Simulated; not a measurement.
SbRu: frozen-core PAW against all-electron methods

```yaml
crystal:
  lattice:
    - [0.00000, 2.69425, 2.69425]
    - [2.69425, 0.00000, 2.69425]
    - [2.69425, 2.69425, 0.00000]
  atoms:
    - { symbol: Ru, position: [0.00000, 0.00000, 0.00000] }
    - { symbol: Sb, position: [0.50000, 0.50000, 0.50000] }
```

Atom numbers follow the list: Ru1, Sb2.

The structure comes from a relaxation in the same program, started in the rocksalt type, and has space group Fm-3m. Whether it is a known phase or the ground state wasn't checked.

Spin polarisation is left out, and whether a magnetic state lies lower isn't shown here.

No spin–orbit coupling, which matters for the heavy atoms here.

All numbers are computed: DFT, PBE, PAW with the program's default frozen-core files, scalar-relativistic; DFT, PBE, all-electron LAPW, scalar-relativistic.

For PAW: a Γ-centred 12×12×12 k mesh, Fermi–Dirac smearing of 0.08 eV, cutoff 420 eV, no spin polarisation. LAPW targets a basis error of 0.5 meV/atom. The runs share mesh, smearing and spin set-up. Plane-wave (PAW) pressures include the program's estimate of the Pulay term.

Stress and pressure are positive in compression.

Levels count from the Fermi level.

PAW results:

```json
{"quantity": "pressure (GPa)", "PAW": "0.03"}
{"quantity": "highest filled level at W (eV)", "PAW": "-0.297"}
{"quantity": "lowest empty level at W (eV)", "PAW": "0.116"}
{"quantity": "highest filled level at U (eV)", "PAW": "-0.010"}
{"quantity": "lowest empty level at U (eV)", "PAW": "0.625"}
{"quantity": "highest filled level at K (eV)", "PAW": "-0.010"}
{"quantity": "lowest empty level at K (eV)", "PAW": "0.625"}
```

What does all-electron LAPW give for the same quantities?


```json
{"quantity": "pressure (GPa)", "LAPW": "0.03"}
{"quantity": "highest filled level at W (eV)", "LAPW": "-0.297"}
{"quantity": "lowest empty level at W (eV)", "LAPW": "0.116"}
{"quantity": "highest filled level at U (eV)", "LAPW": "-0.010"}
{"quantity": "lowest empty level at U (eV)", "LAPW": "0.626"}
{"quantity": "highest filled level at K (eV)", "LAPW": "-0.010"}
{"quantity": "lowest empty level at K (eV)", "LAPW": "0.626"}
```

Run times: of two timed runs behind this (inputs of 2 atoms), the shorter needed 18 s of wall time and the longer 55 s, on one thread of Arm Neoverse V1. Launch command: `dft run input.yaml --threads 1 --pin off --max-ram 2048MiB --backend cpu --events-out ev --progress --plain --runs-dir out`. The hosts were shared, and the program was a development build.
